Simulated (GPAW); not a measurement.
# MnRh in GPAW: convergence with plane-wave cutoff (eV)

Input of the first run (plane-wave cutoff (eV) 200); the others differ in this setting and in those tied to it:

run.py

```python
from ase import Atoms
from ase.dft.bandgap import bandgap
from ase.io import write
from ase.units import GPa
from gpaw import GPAW, PW

atoms = Atoms(['Mn', 'Rh'],
              cell=[[0.0, 2.25207231, 2.25207231],
                    [2.25207231, 0.0, 2.25207231],
                    [2.25207231, 2.25207231, 0.0]],
              scaled_positions=[[0.0, 0.0, 0.0],
                                [0.75, 0.75, 0.75]],
              pbc=True)
atoms.set_initial_magnetic_moments([4.0, 0.6])

calc = GPAW(mode=PW(200),
            xc='PBE',
            kpts={'size': (8, 8, 8), 'gamma': True},
            occupations={'name': 'fermi-dirac', 'width': 0.05},
            nbands=28,
            convergence={'density': 1e-05, 'energy': 1e-05},
            maxiter=100,
            txt='gpaw.txt')
atoms.calc = calc
energy = atoms.get_potential_energy()
forces = atoms.get_forces()
stress = atoms.get_stress()
calc.write('gs.gpw')
write('result.traj', atoms)
print(f'Energy: {energy:.6f} eV')
print('Forces (eV/A):')
print(forces.round(4))
print('Stress (GPa):', (stress / GPa).round(3))
print('Moments:', calc.get_magnetic_moments().round(3))
print('Fermi level:', round(calc.get_fermi_level(), 4), 'eV')
print(f'Gap: {bandgap(calc)[0]:.4f} eV, direct: {bandgap(calc, direct=True)[0]:.4f} eV')
```

Potentials or basis: GPAW PAW data sets (gpaw-data 1.2.1), pw.

Launch:

```sh
$ OMP_NUM_THREADS=1 python run.py
```

The cell was built by a generator and needn't be a form met in nature.

Hardware: 1 thread of Intel(R) Xeon(R) 6975P-C (Granite Rapids), on a shared host.

Question: The values tried are 200, 250, 300, 350, 400, 500, 600, 800, 1000, loosest first. From which on does the energy stay within 1 meV/atom of the tightest run that finished?

Answer: From 600 on.

```tsv
plane-wave cutoff (eV)	energy less the tightest run, at zero smearing (meV/atom)	pressure (GPa)	SCF cycles	CPU time (s)	peak memory (GiB)
200	823.67	141.79	14	9.2	0.13
250	390.73	162.61	14	10	0.13
300	194.12	164.35	14	12	0.14
350	80.30	166.73	14	12	0.14
400	26.80	169.17	14	14	0.14
500	1.94	171.22	14	24	0.16
600	0.35	171.42	14	24	0.17
800	0.06	171.43	14	37	0.2
1000	0.00	171.44	14	43	0.23
```

Against the tightest run, the pressure stays within 0.1 GPa from 600 on. The tightest run that finished is the yardstick and may itself not be fully converged.

Caveat, for the tightest run too: the starting moments collapsed, and a magnetic state may lie lower; the pressure on the cell as given is tens of GPa.
